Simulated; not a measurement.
Computed with DFT PBE, scalar-relativistic, plane waves, PAW. Settings: cutoff 420 eV, Γ-centred meshes spaced at most about 0.3 Å⁻¹, and about 0.25 Å⁻¹ or finer for metals (2π included), Gaussian smearing. Spin is collinear.

Temperature and zero-point effects are left out.

Two relaxed structures of Mn3B2P:

1. (parallel moments up to 0.9 μB)

```yaml
crystal:
  lattice:
    - [3.53033, 0.00000, 0.00000]
    - [-1.76516, 3.05736, 0.00000]
    - [0.00000, 0.00000, 5.27960]
  atoms:
    - { symbol: Mn, position: [0.33333, 0.66667, 0.69011] }
    - { symbol: Mn, position: [0.66667, 0.33333, 0.30989] }
    - { symbol: Mn, position: [0.00000, 0.00000, 0.00000] }
    - { symbol: B, position: [0.33333, 0.66667, 0.07734] }
    - { symbol: B, position: [0.66667, 0.33333, 0.92266] }
    - { symbol: P, position: [0.00000, 0.00000, 0.50000] }
```

2. (opposed moments near 1.7 μB on the magnetic atoms, averaged by element; signs in the order of the file + + + − − − 0 0 0 0 0 0)

```yaml
crystal:
  lattice:
    - [2.92436, 0.00000, 0.00000]
    - [-1.46218, 2.53257, 0.00000]
    - [0.00000, 0.00000, 16.39759]
  atoms:
    - { symbol: Mn, position: [0.33333, 0.66667, 0.85772] }
    - { symbol: Mn, position: [0.66667, 0.33333, 0.14228] }
    - { symbol: Mn, position: [0.00000, 0.00000, 0.00000] }
    - { symbol: Mn, position: [0.33333, 0.66667, 0.35773] }
    - { symbol: Mn, position: [0.66667, 0.33333, 0.64228] }
    - { symbol: Mn, position: [0.00000, 0.00000, 0.50000] }
    - { symbol: B, position: [0.33333, 0.66667, 0.07403] }
    - { symbol: B, position: [0.66667, 0.33333, 0.92597] }
    - { symbol: B, position: [0.33333, 0.66667, 0.57403] }
    - { symbol: B, position: [0.66667, 0.33333, 0.42597] }
    - { symbol: P, position: [0.00000, 0.00000, 0.75000] }
    - { symbol: P, position: [0.00000, 0.00000, 0.25000] }
```

Question: Which would you expect to be lower, and how large is the difference?

Answer: Cell 2 is lower, by 38 meV/atom. Cell 1 has space group P-3m1 (No. 164), 9.5 Å³/atom and no gap on its mesh; cell 2 has space group P-3m1 (No. 164), 10.1 Å³/atom and no gap. Counting B or P atoms around Mn (for each partner element, those within 1.25 times its shortest distance or 1.15 times the sum of covalent radii, where it is the nearest in units of that sum or under 1.3; a plus sign parts groups by distance over the sum of covalent radii; a slash parts the counts of unlike sites), cell 1 has Mn 4+3/6+2 and cell 2 has Mn 6. Their magnetic states differ too, which can make part of the margin. The lower one is the more open, so pressure narrows the difference. In cell 1, Mn on a site of symmetry 3m has 1 B at 2.04 Å, 3 P at 2.27 Å, 3 B at 2.38 Å and 3 Mn at 2.61 Å; B is surrounded by 4 Mn at 2.04–2.08 Å, 3 B at 2.20 Å and 3 Mn at 2.38 Å; P has 6 Mn at 2.27 Å and 2 Mn at 2.64 Å; 1 more site not described. In cell 2, around Mn on a site of symmetry 3m lie 3 B at 2.03 Å and 3 P at 2.44 Å; B is surrounded by 6 Mn at 2.03–2.08 Å; around P lie 6 Mn at 2.44 Å; 1 more site not described. Both come from invented guesses.

Another magnetic order may lie lower. Cells relaxed within their symmetry can be saddle points.
